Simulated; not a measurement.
Level of theory: DFT PBE, scalar-relativistic, plane waves, PAW, and for the lanthanide a 4f-in-core norm-conserving potential. All cells share a 770 eV cutoff and Γ-centred k meshes spaced at most about 0.3 Å⁻¹ (about 0.25 or finer for metals, 2π included). No spin polarisation.

All energies are static (0 K, no zero-point motion).

Two forms of ErTl2Cl2 were relaxed alike.

A.

```
Er Tl Cl
1.0
     5.13362    0.00000    0.00000
     0.00000    5.13362    0.00000
     0.00000    0.00000    6.53280
Er Tl Cl
1 2 2
Cartesian
  2.5668 2.5668 0.0000
  0.0000 0.0000 3.2664
  2.5668 2.5668 3.2664
  2.5668 0.0000 0.0000
  0.0000 2.5668 0.0000
```

B.

```
Er Tl Cl
1.0
     3.56258    0.00000    0.00000
     1.77451    3.09528    0.00000
     0.26996    0.41549   13.94930
Er Tl Cl
1 2 2
Direct
  0.99656 0.98825 0.99983
  0.67061 0.66945 0.60335
  0.33972 0.36584 0.39720
  0.66198 0.63721 0.12344
  0.33113 0.33925 0.87618
```

Question: Which would you expect to be lower, and how large is the difference?

Answer: B is lower, by 102 meV/atom. A has space group P4/mmm (No. 123), 34.4 Å³/atom and no gap on its mesh; B has space group P1 (No. 1), 30.8 Å³/atom and no gap. Counting Cl atoms around Er and Tl (those within 1.25 times the shortest such distance or 1.15 times the sum of covalent radii, 1.27 where that leaves under three; the shortest distance is added where it exceeds 1.18 times the sum of covalent radii; a slash parts the counts of unlike sites), A has Er 4, Tl 8 from 4.2 Å and B has Er 6, Tl 3 from 4.2 Å/3 from 4.3 Å. Origin: A, invented; B, invented, then shaken at random and relaxed again.

Weakly bound directions are ill-defined at this level, which has no dispersion term (P1), and this can change margins and order among such cells. These runs have no spin–orbit coupling, which can matter for Tl. In P4/mmm, P1 an odd number of valence electrons (the lanthanide is held trivalent, its 4f shell in the core) allows no gap without spin; another valence of the lanthanide, a larger cell or a magnetic state could open one. Cells relaxed within their symmetry can be saddle points.

The lanthanide is trivalent by construction, without f bands, f moments or other valences.
